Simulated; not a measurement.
SnGe3Te4: computed properties

Theory: DFT PBE, scalar-relativistic, plane waves, PAW.

Cutoff 420 eV; k points 6×6×8 on the computed 8-atom cell (Γ-centred); Gaussian smearing, width 0.02 eV; no spin polarisation.

The structure is relaxed at this level of theory with its symmetry kept, and needn't be the ground state of this composition.

```
Sn Ge Te
1.0
     6.19032   -4.30439    0.00000
     6.19032    4.30439    0.00000
    -0.19866    0.00000    4.43805
Sn Ge Te
1 3 4
Direct
  0.00158 0.00158 0.49270
  0.99305 0.49644 0.01837
  0.50001 0.50001 0.50311
  0.49644 0.99305 0.01837
  0.75366 0.27558 0.95379
  0.75537 0.75537 0.44744
  0.26632 0.26632 0.44444
  0.27558 0.75366 0.95379
```

```json
{
 "Space group": "Cm (No. 8)",
 "Volume per atom": "29.56 Å³",
 "Formation energy from the elements' standard states (uncorrected)": "-0.131 eV/atom",
 "Kohn–Sham band gap": "0.42 eV, direct at Γ",
 "Orbital (Löwdin) character of the top 1 eV of the valence band": "Te 5p 60 %, Ge 4p 15 %, Ge 4s 11 %",
 "Orbital (Löwdin) character of the lowest 1 eV of the conduction band": "Ge 4p 55 %, Sn 5p 18 %, Te 5p 14 %, Te 5s 8 %",
 "Electron masses at the edge by direction of the standard setting (m_e; one valley, along these axes only; no spin-orbit coupling)": "x: 0.26; y: 0.28; z: 0.12",
 "Hole masses at the edge by direction of the standard setting (m_e; one valley, along these axes only; no spin-orbit coupling)": "x: 0.11; y: 0.39; z: 0.082",
 "Bader charge by site (e)": "Sn (1 in the cell) 0.63, Ge (2 in the cell) 0.40, Ge (1 in the cell) 0.40, Te (2 in the cell) -0.47, Te (1 in the cell) -0.45, Te (1 in the cell) -0.43"
}
```

Spin-orbit coupling is left out, which matters for the bands of heavy elements.

The cell was found from a structure generator's guess, not taken from experiment. Kohn–Sham gaps at this level usually fall short of measured ones. Löwdin shares on free-atom orbitals overweight diffuse shells in the empty bands.

Wall time of the runs with 8 atoms in the input, where recorded: PBE cell relaxation, 39 s; PBE single point, 2.2 min. They ran on 4 threads of Intel Xeon 6975P-C (Granite Rapids). Launch command: `dft run input.yaml --threads 4 --pin off --max-ram 8192MiB --backend cpu --events-out ev --progress --plain --runs-dir out`. The times give a sense of scale, and aren't a controlled comparison. The hosts were shared, so the times are rough. The program was a development build.
